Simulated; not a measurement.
A crystal relaxed with r2SCAN has space group R3m:H (No. 160) and a = 4.088 Å, c = 40.122 Å.

| atom | site | x | y | z |
| --- | --- | --- | --- | --- |
| Xx | 3a | 0.0000 | 0.0000 | 0.0025 |
| Xx | 3a | 0.6667 | 0.3333 | 0.0833 |
| Xx | 3a | 0.3333 | 0.6667 | 0.1644 |
| In | 3a | 0.0000 | 0.0000 | 0.2495 |
| As | 3a | 0.6667 | 0.3333 | 0.0220 |
| As | 3a | 0.3333 | 0.6667 | 0.1030 |
| As | 3a | 0.0000 | 0.0000 | 0.1837 |
| As | 3a | 0.6667 | 0.3333 | 0.2750 |

The r2SCAN gap is indirect, 1.41 eV (Γ to F), below the direct gap of 1.53 eV at Γ. With HSE06 the valence top lies at Γ and the conduction bottom at F, 1.69 eV higher; the smallest vertical gap, at Γ, is 1.80 eV. With PBE the gap is 0.97 eV and direct, at Γ. Meshes: r2SCAN 8×8×8, HSE06 4×4×4, PBE 8×8×8.

Question: Which element is Xx?
A. B
B. Al
C. Ga
D. Tl

Answer: B. Xx is Al: Al3InAs4, ordered on the zincblende lattice (R3m) with 8 atoms a cell. Al has 4 As at 2.44–2.49 Å; Al has 4 As at 2.46–2.49 Å; Al has 4 As at 2.46–2.48 Å; In has 4 As at 2.57–2.64 Å; As has 4 Al at 2.46–2.49 Å; As has 3 Al at 2.48 Å and 1 In at 2.64 Å; As has 1 Al at 2.44 Å and 3 In at 2.57 Å.

The cell comes from a prototype generator: it can be a known phase or a hypothetical one. Spin polarisation is off.

Spin-orbit coupling is left out, which matters wherever the heavy atoms make up the band edges.

Cost: 6 timed runs behind this (inputs of 8 atoms) needed 30 s to 2.5 min of wall time each (median 81 s), on 2 threads of AMD EPYC 7R13 (Zen 3), plus one NVIDIA H100 GPU for 2 of the runs. Among them: PBE band structure, 30 s on 2 threads; PBE relaxation, 2.5 min on 2 threads. This isn't a like-for-like benchmark. The hosts were shared with other jobs. The program was a development build.
